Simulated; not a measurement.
Consider a crystal of SrMgCl4 in space group P4/mmm (No. 123), with Sr on 1d; Mg on 1a; Cl on 4i. Recipe of this trial structure of SrMgCl4: ordered mixture on the cation sites of fluorite (occupants of the shared sites, in ratio, Mg: 1, Sr: 1).

All numbers below come from DFT PBE, scalar-relativistic, plane waves, PAW. Cutoff 420 eV, Γ-centred mesh, Gaussian smearing, no spin polarisation.

The zero of energy is the elements' standard structures at the same level (Cl₂ as a molecule); no fitted shifts are applied.

Question: Give the relaxed lattice parameters and positions.

Answer:

Space group P4/mmm (No. 123). a = 4.720 Å, b = 4.720 Å, c = 6.810 Å, α = 90.00°, β = 90.00°, γ = 90.00°
```
atom  site  symmetry       x       y       z
  Sr    1d     4/mmm  0.5000  0.5000  0.5000
  Mg    1a     4/mmm  0.0000  0.0000  0.0000
  Cl    4i      2mm.  0.5000  0.0000  0.2315
```

Sr has 8 Cl at 2.99 Å; around Mg lie 8 Cl at 2.84 Å; Cl has 2 Mg at 2.84 Å, 2 Sr at 2.99 Å, 5 Cl at 3.15–3.34 Å and 1 Cl at 3.66 Å. Another local minimum with the same sites may exist.

Question: And its energy and gap?

Answer: The energy over the elements is −2.017 eV/atom and the gap on the 6×6×4 mesh of the 6-atom cell is 3.14 eV. It lies below the elements, which doesn't yet make it stable against other compounds or structures.

The last run used Gaussian smearing of 0.02 eV. Kohn–Sham gaps at this level usually fall short of measured ones. A later test with randomly moved atoms led to a structure 127 meV/atom lower, so this end is a saddle point or a shallow minimum.

Wall-clock times with 6 atoms in the input, where recorded: PBE single point, 3.4 s; PBE cell relaxation (2 runs), 16 to 24 s each. They ran on one thread of Arm Neoverse V2. Launch command: `dft run input.yaml --threads 1 --pin off --max-ram 2048MiB --backend cpu --events-out ev --progress --plain --runs-dir out`. The times give a sense of scale, and aren't a controlled comparison. The hosts were shared, so the times are rough. The program was a development build.
